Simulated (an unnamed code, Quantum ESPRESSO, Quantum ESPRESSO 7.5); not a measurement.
## Ballistic transmission: Bi chain with one bond drawn out by 0.3 Å

How well does the junction conduct in the ballistic limit? It is: Bi chain with one bond drawn out by 0.3 Å.

Calculated with Quantum ESPRESSO 7.5; plane-wave DFT, PBEsol, PseudoDojo norm-conserving pseudopotentials (cross-check by the unnamed code with PAW datasets).

## 1. The starting structure

The cell holds 8 atoms: 8 Bi. Cell: a = 7.500 Å, b = 7.500 Å, c = 23.500 Å, α = 90.0°, β = 90.0°, γ = 90.0°. Regions: left lead, 4 atoms (4 Bi); right lead, 4 atoms (4 Bi). Vacuum lies along a and b. The structure is stacked along c, and the current runs across the ab planes.

## 2. SCF with pw.x

One periodic cell holds a stretch of lead, the junction and more lead; the atoms stay as built.

The input, scf.in:

```
&control
  prefix = 'scf'
  outdir = './out'
  pseudo_dir = './pseudo'
  calculation = 'scf'
  tprnfor = .true.
/
&system
  ibrav = 0
  nat = 8
  ntyp = 1
  ecutwfc = 58
  ecutrho = 232
  occupations = 'smearing'
  smearing = 'mv'
  degauss = 0.01
/
&electrons
  conv_thr = 1e-07
  mixing_beta = 0.25
  electron_maxstep = 120
  mixing_mode = 'local-TF'
/
ATOMIC_SPECIES
  Bi  208.9804  Bi.dojo-sr-pbesol-0.4.1-standard.upf
CELL_PARAMETERS angstrom
  7.50000000000000 0.00000000000000 0.00000000000000
  0.00000000000000 7.50000000000000 0.00000000000000
  0.00000000000000 0.00000000000000 23.50000000000000
ATOMIC_POSITIONS crystal
  Bi  0.500000000000 0.500000000000 0.000000000000
  Bi  0.500000000000 0.500000000000 0.123404255319
  Bi  0.500000000000 0.500000000000 0.246808510638
  Bi  0.500000000000 0.500000000000 0.370212765957
  Bi  0.500000000000 0.500000000000 0.506382978723
  Bi  0.500000000000 0.500000000000 0.629787234043
  Bi  0.500000000000 0.500000000000 0.753191489362
  Bi  0.500000000000 0.500000000000 0.876595744681
K_POINTS automatic
  1 1 3 0 0 0
```

Run with:

```console
OMP_NUM_THREADS=1 mpirun -n 4 pw.x -nk 1 -in scf.in > scf.out
```

Log:

```text
Program PWSCF v.7.5 starts
[citation notice left out]

     Parallel version (MPI & OpenMP), running on       4 processor cores
     Number of MPI processes:                 4
     Threads/MPI process:                     1

     MPI processes distributed on     1 nodes
[...]
Current dimensions of program PWSCF are:
     Max number of different atomic species (ntypx) = 10
     Max number of k-points (npk) =  40000
     Max angular momentum in pseudopotentials (lmaxx) =  4
     Message from routine setup:
     using ibrav=0 with symmetry is DISCOURAGED, use correct ibrav instead

     R & G space division:  proc/nbgrp/npool/nimage =       4
     Subspace diagonalization in iterative solution of the eigenvalue problem:
     a serial algorithm will be used

     Parallelization info
     --------------------
     sticks:   dense  smooth     PW     G-vecs:    dense   smooth      PW
     Min         926     926    237               133086   133086   16965
     Max         927     927    238               133105   133105   16968
     Sum        3705    3705    949               532367   532367   67865

     Using Slab Decomposition

     bravais-lattice index     =            0
     lattice parameter (alat)  =      14.1729  a.u.
     unit-cell volume          =    8920.4547 (a.u.)^3
     number of atoms/cell      =            8
     number of atomic types    =            1
     number of electrons       =       120.00
     number of Kohn-Sham states=           72
     kinetic-energy cutoff     =      58.0000  Ry
     charge density cutoff     =     232.0000  Ry
     scf convergence threshold =      1.0E-07
     mixing beta               =       0.2500
     number of iterations used =            8  local-TF  mixing
     Exchange-correlation= PBESOL
                           (   1   4  10   8   0   0   0)

     celldm(1)=  14.172946  celldm(2)=   0.000000  celldm(3)=   0.000000
     celldm(4)=   0.000000  celldm(5)=   0.000000  celldm(6)=   0.000000

     crystal axes: (cart. coord. in units of alat)
               a(1) = (   1.000000   0.000000   0.000000 )
               a(2) = (   0.000000   1.000000   0.000000 )
               a(3) = (   0.000000   0.000000   3.133333 )

     reciprocal axes: (cart. coord. in units 2 pi/alat)
               b(1) = (  1.000000  0.000000  0.000000 )
               b(2) = (  0.000000  1.000000  0.000000 )
               b(3) = (  0.000000  0.000000  0.319149 )

     PseudoPot. # 1 for Bi read from file:
     ./pseudo/Bi.dojo-sr-pbesol-0.4.1-standard.upf
     Pseudo is Norm-conserving + core correction, Zval = 15.0
     Generated using ONCVPSP code by D. R. Hamann
     Using radial grid of 1472 points,  6 beta functions with:
                l(1) =   0
                l(2) =   0
                l(3) =   1
                l(4) =   1
                l(5) =   2
                l(6) =   2

     atomic species   valence    mass     pseudopotential
     Bi               15.00   208.98040     Bi( 1.00)

      8 Sym. Ops. (no inversion) found

   Cartesian axes

     site n.     atom                  positions (alat units)
         1        Bi     tau(   1) = (   0.5000000   0.5000000   0.0000000  )
         2        Bi     tau(   2) = (   0.5000000   0.5000000   0.3866667  )
         3        Bi     tau(   3) = (   0.5000000   0.5000000   0.7733333  )
         4        Bi     tau(   4) = (   0.5000000   0.5000000   1.1600000  )
         5        Bi     tau(   5) = (   0.5000000   0.5000000   1.5866667  )
         6        Bi     tau(   6) = (   0.5000000   0.5000000   1.9733333  )
         7        Bi     tau(   7) = (   0.5000000   0.5000000   2.3600000  )
         8        Bi     tau(   8) = (   0.5000000   0.5000000   2.7466667  )

     number of k points=     2  Marzari-Vanderbilt smearing, width (Ry)=  0.0100
                       cart. coord. in units 2pi/alat
        k(    1) = (   0.0000000   0.0000000   0.0000000), wk =   0.6666667
        k(    2) = (   0.0000000   0.0000000   0.1063830), wk =   1.3333333

     Dense  grid:   532367 G-vectors     FFT dimensions: (  72,  72, 216)

     Estimated max dynamical RAM per process >     241.36 MB

     Estimated total dynamical RAM >     965.45 MB

     Initial potential from superposition of free atoms

     starting charge     119.9939, renormalised to     120.0000

     negative rho (up, down):  2.707E-07 0.000E+00
     Starting wfcs are   72 randomized atomic wfcs

     total cpu time spent up to now is        1.6 secs

     per-process dynamical memory:   146.5 Mb

     Self-consistent Calculation

     iteration #  1     ecut=    58.00 Ry     beta= 0.25
     Davidson diagonalization with overlap
     ethr =  1.00E-02,  avg # of iterations =  6.5

     Threshold (ethr) on eigenvalues was too large:
     Diagonalizing with lowered threshold

     Davidson diagonalization with overlap
     ethr =  1.85E-05,  avg # of iterations = 10.5

     total cpu time spent up to now is       12.5 secs

     total energy              =   -1310.02660141 Ry
     estimated scf accuracy    <       0.04285194 Ry

     iteration #  2     ecut=    58.00 Ry     beta= 0.25
[...]
total energy              =   -1310.01459953 Ry
     estimated scf accuracy    <       0.02880454 Ry

     iteration #  3     ecut=    58.00 Ry     beta= 0.25
[...]
total energy              =   -1310.01831559 Ry
     estimated scf accuracy    <       0.00156552 Ry

     iteration #  4     ecut=    58.00 Ry     beta= 0.25
[...]
total energy              =   -1310.01824596 Ry
     estimated scf accuracy    <       0.00082310 Ry

     iteration #  5     ecut=    58.00 Ry     beta= 0.25
[...]
negative rho (up, down):  1.058E-06 0.000E+00

[...]
total energy              =   -1310.01825709 Ry
     estimated scf accuracy    <       0.00026684 Ry

     iteration #  6     ecut=    58.00 Ry     beta= 0.25
[...]
negative rho (up, down):  4.889E-06 0.000E+00

[...]
total energy              =   -1310.01827735 Ry
     estimated scf accuracy    <       0.00003773 Ry

     iteration #  7     ecut=    58.00 Ry     beta= 0.25
[...]
negative rho (up, down):  4.391E-07 0.000E+00

[...]
total energy              =   -1310.01828192 Ry
     estimated scf accuracy    <       0.00002288 Ry

     iteration #  8     ecut=    58.00 Ry     beta= 0.25
[...]
negative rho (up, down):  1.886E-06 0.000E+00

[...]
total energy              =   -1310.01828488 Ry
     estimated scf accuracy    <       0.00000091 Ry

     iteration #  9     ecut=    58.00 Ry     beta= 0.25
[...]
total energy              =   -1310.01828476 Ry
     estimated scf accuracy    <       0.00000058 Ry

     iteration # 10     ecut=    58.00 Ry     beta= 0.25
[...]
End of self-consistent calculation

          k = 0.0000 0.0000 0.0000 ( 66575 PWs)   bands (ev):

   -24.5842 -24.4946 -24.4132 -24.2448 -24.2448 -24.2232 -24.2137 -24.2137
   -24.1824 -24.1824 -24.1481 -24.1181 -24.1181 -24.0932 -24.0928 -24.0928
   -24.0924 -24.0884 -24.0884 -24.0867 -24.0862 -24.0735 -24.0731 -24.0570
   -24.0566 -24.0550 -24.0546 -24.0527 -24.0523 -24.0478 -24.0474 -24.0210
   -24.0210 -24.0070 -24.0070 -23.9775 -23.9775 -23.9470 -23.9025 -23.8156
   -13.2219 -12.9992 -12.8342 -12.1870 -11.9927 -10.9258 -10.7193  -9.9059
    -5.1846  -3.6556  -3.4310  -3.0062  -3.0062  -2.7420  -2.7420  -2.6206
    -2.6206  -1.8817  -1.8817  -1.7603  -1.7603  -0.6977  -0.6977  -0.5643
    -0.5643  -0.3223  -0.0906   0.1251   0.1251   1.5285   1.7764   1.7978

          k = 0.0000 0.0000 0.1064 ( 66556 PWs)   bands (ev):

   -24.5801 -24.5117 -24.3815 -24.2715 -24.2437 -24.2437 -24.2183 -24.2183
   -24.1737 -24.1737 -24.1321 -24.1321 -24.0958 -24.0932 -24.0929 -24.0927
   -24.0924 -24.0866 -24.0861 -24.0735 -24.0731 -24.0720 -24.0720 -24.0567
   -24.0563 -24.0554 -24.0550 -24.0525 -24.0521 -24.0478 -24.0474 -24.0375
   -24.0375 -23.9944 -23.9944 -23.9943 -23.9813 -23.9813 -23.8684 -23.8252
   -13.2072 -13.0633 -12.7151 -12.4028 -11.7183 -11.2627 -10.3985 -10.0239
    -4.9833  -4.3674  -2.9828  -2.9828  -2.8434  -2.8434  -2.5445  -2.4557
    -2.4557  -2.1503  -2.1503  -1.4481  -1.4481  -1.4098  -1.0335  -1.0335
    -0.2670  -0.2670   0.0306   0.0306   1.0490   1.5561   1.6474   1.9410

     the Fermi energy is    -1.5010 ev

!    total energy              =   -1310.01828469 Ry
     estimated scf accuracy    <       0.00000008 Ry
     smearing contrib. (-TS)   =      -0.00295088 Ry
     internal energy E=F+TS    =   -1310.01533381 Ry

     The total energy is F=E-TS. E is the sum of the following terms:
     one-electron contribution =   -1340.78748300 Ry
     hartree contribution      =     689.22367639 Ry
     xc contribution           =    -342.38676267 Ry
     ewald contribution        =    -316.06476453 Ry

     convergence has been achieved in  10 iterations

     Forces acting on atoms (cartesian axes, Ry/au):

     atom    1 type  1   force =     0.00000000    0.00000000   -0.00458984
     atom    2 type  1   force =     0.00000000    0.00000000   -0.00162168
     atom    3 type  1   force =     0.00000000    0.00000000    0.01674300
     atom    4 type  1   force =     0.00000000    0.00000000    0.00617118
     atom    5 type  1   force =     0.00000000    0.00000000   -0.00617236
     atom    6 type  1   force =     0.00000000    0.00000000   -0.01674166
     atom    7 type  1   force =     0.00000000    0.00000000    0.00162377
     atom    8 type  1   force =     0.00000000    0.00000000    0.00458759

     Total force =     0.026157     Total SCF correction =     0.000209

[...]
=------------------------------------------------------------------------------=
   JOB DONE.
=------------------------------------------------------------------------------=
```

Wall time 53 s (4 MPI ranks of Arm Neoverse V2, shared host); peak memory 1.2 GiB; 3.5 min of CPU time.

This step gave:

* free energy: -17823.7068 eV
* Fermi energy: -1.501 eV

The program's own clock; routines nest. Time by routine:

```
     routine  wall time (s)  calls
       PWSCF          52.18      1
   electrons          49.73      1
     c_bands          37.32     11
     cegterg          36.44     22
       h_psi          26.56     99
        fftw          22.13   9358
    vloc_psi          20.13     99
     mix_rho           6.79     11
    sum_band           4.68     11
        ffts           3.89    988
      calbec            3.5    107
  add_vuspsi           3.07     99
h_psi:calbec           3.06     99
    init_run            1.6      1
```

The run needed 10 iterations to bring the estimated error under 1e-07 Ry; the largest force on any atom, held or free, is 0.43 eV/Å.

[end of part 1 of 4]

[Logs are printed without paths, hosts, clocks, repeated set-up lines and the standing remarks that a program may print on its own settings, such as how far it seeks lower states.]

[Hosts, paths, dates, database ids (printed as entryN), source tags and the programs' standing remarks are cut or masked in the printed files.]

[Maps of the electrostatic potential energy from the unnamed code leave out the sawtooth potential of an applied field or a dipole correction, so their vacuum need not be flat; planar profiles and work functions include it.]
